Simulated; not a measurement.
Stackings of close-packed layers of Co (one atom a layer), each relaxed to a stress under 0.05 GPa; h and k mark layers whose two neighbours have the same or different letters; energies count from the stacking AB (P6_3/mmc).

All numbers below come from an electronic-structure code, DFT r2SCAN, scalar-relativistic, plane waves, PAW.

Cutoff 500 eV, Gaussian smearing of 0.10 eV, energies at zero smearing, symmetry of each start kept, collinear spin where a moment is listed.

```tsv
start	atoms	k mesh	excess energy (meV/atom)	excess energy on a denser mesh (meV/atom)	spacing of like layers (Å)	a (Å)	gap on the mesh (eV)	size of the moment (μB per cell)	denser mesh
ABC (kkk)	3	18×18×7	-29.1	-29.1	2.029	2.483	0	5.51	30×30×14
ABAC (khkh)	4	18×18×5	-13.0	-12.0	2.019	2.472	0	7.14	30×30×10
```

The state reached may not be the lowest one.

Small energy differences in metals hang on the k mesh (about 10 mJ/m² or 1 to 2 meV/atom on the mesh of the relaxation).

Cost: 2 runs of about 11 core-minutes in all, on Arm Neoverse V2 (shared hosts).